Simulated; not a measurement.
**Y, beta-Sn type: geometry optimisation**

These are results of DFT, RPBE, plane waves (420 eV) with PAW, scalar-relativistic, not measurements. The PAW files were generated under PBE, with cores re-solved for the functional.

k-point mesh 10×10×7, Fermi-Dirac smearing 0.1 eV, no spin polarisation. Cell and atoms relax.

Starting structure:

```yaml
crystal:
  lattice:
    - [-3.166246263, 3.166246263, 1.7287704596]
    - [3.166246263, -3.166246263, 1.7287704596]
    - [3.166246263, 3.166246263, -1.7287704596]
  atoms:
    - { symbol: "Y", position: [0.0, 0.0, 0.0] }
    - { symbol: "Y", position: [0.75, 0.25, 0.5] }
hamiltonian:
  xc: rpbe
  pseudopotentials:
    kind: paw
    paw:
      "Y": "pseudopotentials/Y.paw"
basis:
  ecutwfc: 420
  fft_grid_basis: typed
kpoints:
  mp_grid: { grid: [10, 10, 7], shift: [0, 0, 0] }
magnetization:
  spin_polarized: false
scf:
  occupations: { method: fermi_dirac, width: 0.1 }
relax:
  max_steps: 60
  f_tol: 0.01
  cell: {}
```

Q: The pressure at the start is -0.1 GPa. By how much does the volume change?

A: From 34.66 to 34.55 Å³ per atom, -0.3 %. The final cell has a = 6.330 Å, c = 3.450 Å (c/a = 0.545).

Q: How much energy does the relaxation gain?

A: 0.1 meV per atom.

Path of the relaxation (the plane waves are chosen anew near the end, which can shift the energy a little):

```
step  E − E(final) (meV/atom)  V (Å³/atom)  P (GPa)  max force (eV/Å)
   0                     0.07       34.662    -0.11             0.001
   1                     0.00       34.554    -0.01             0.000
   2                     0.00       34.554    -0.01             0.000
```

The k-point mesh keeps fewer symmetry operations than the starting structure has, so the cell can leave it.

The RPBE relaxation behind this (2 atoms in its input) took 15 s of wall time on 2 threads of Intel Xeon Platinum 8259CL (Skylake/Cascade Lake). The host was shared, and the program was a development build.
